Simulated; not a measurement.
# A free layer of Zr2CF2

One table from this session's results is given with a row withheld; the runs are named, their logs left out.

Program: an electronic-structure code. Level of theory: DFT PBE+D3(BJ), scalar-relativistic, plane waves, PAW. These are calculated values, not measurements.

## The structure to begin with

Symmetry: P-3m1, No. 164, trigonal system. Conventional cell: a = 3.208 Å, b = 3.208 Å, c = 34.000 Å, α = 90.00°, β = 90.00°, γ = 120.00°. Zr (site symmetry 3m) has 3 C at 2.26 Å and 3 F at 2.32 Å as nearest neighbours. C (site symmetry -3m) is surrounded by 6 Zr at 2.26 Å. F (site symmetry 3m) is surrounded by 3 Zr at 2.32 Å.

Coordinates:

```
Zr C F
1.0
     3.20771    0.00000    0.00000
    -1.60386    2.77796    0.00000
     0.00000    0.00000   34.00000
Zr C F
2 1 2
Direct
  0.33333 0.66667 0.53816
  0.66667 0.33333 0.46184
  0.00000 0.00000 0.50000
  0.00000 0.00000 0.57932
  0.00000 0.00000 0.42068
```

This is the layer as relaxed in an earlier run (-10241.7717 eV a cell), work function 4.29 eV.

The first run:

input.yaml reads:

```yaml
crystal:
  lattice:
    - [3.271866853, 0.0, 0.0]
    - [-1.6359334265, 2.8335198125, 0.0]
    - [0.0, 0.0, 34.0]
  atoms:
    - { symbol: Zr, position: [0.3333333333, 0.6666666667, 0.5381593578] }
    - { symbol: Zr, position: [0.6666666667, 0.3333333333, 0.4618406422] }
    - { symbol: C, position: [0.0, 0.0, 0.5] }
    - { symbol: F, position: [0.0, 0.0, 0.5793157481] }
    - { symbol: F, position: [0.0, 0.0, 0.4206842519] }
  periodic: [true, true, false]
basis:
  ecutwfc: 420
kpoints:
  mp_grid: { grid: [12, 12, 1] }
  band_path:
    path:
      - [0, 0, 0]
      - [0.5, 0, 0]
      - [0.333333333333, 0.333333333333, 0]
      - [0, 0, 0]
    npoints: 8
hamiltonian:
  xc: pbe
  dispersion: d3bj
scf:
  occupations: { method: gaussian, width: 0.1 }
output:
  forces: true
  stress: true
  eigenvalues: true
relax:
  adjacent_minimum: "off"
  f_tol: 0.01
  max_steps: 40
```

Among the steps run: Biaxial strain: +2 %; Biaxial strain: -2 %; Biaxial strain: +4 %; Biaxial strain: -4 %; Biaxial strain: +7 %.

One of the session's tables, all rows but one given; the rest of the session is left out.

It belongs to the step «The sheet under biaxial strain». 

| strain (%) | energy (meV/cell) | thickness (Å) |
| --- | --- | --- |
| -4 | 245.8 | 5.530 |
| -2 | 56.5 | 5.463 |
| 0 | 0.0 | 5.393 |
| +2 | ? | ? |
| +4 | 221.8 | 5.282 |
| +7 | 641.5 | 5.229 |

**Question.** Estimate the row for strain (%) = +2.

Worked estimate for «energy (meV/cell)». A straight line through the neighbours (0, 0.0) and (4, 221.8) gives 0.0 + (221.8 − 0.0) × (2 − 0) / (4 − 0) = 110.9; a parabola fitted to 4 rows on both sides gives 60.6.

The run gave: energy (meV/cell): 57.8; thickness (Å): 5.340. In «energy (meV/cell)» the line misses by +53.1 and the parabola by +2.8.

Limits of these values: Warnings in the runs' records: stress scf threshold loose.

Cost: 8 of the runs behind this (inputs of 5 atoms) needed 41 to 96 s of wall time each (median 61 s), on one thread (processor not recorded). Of these: PBE+D3(BJ) cell relaxation, 55 s; PBE+D3(BJ) relaxation (5 runs), 59 to 66 s each; PBE+D3(BJ) single point, 96 s. Each time covers all that its run computed. The program was a development build.
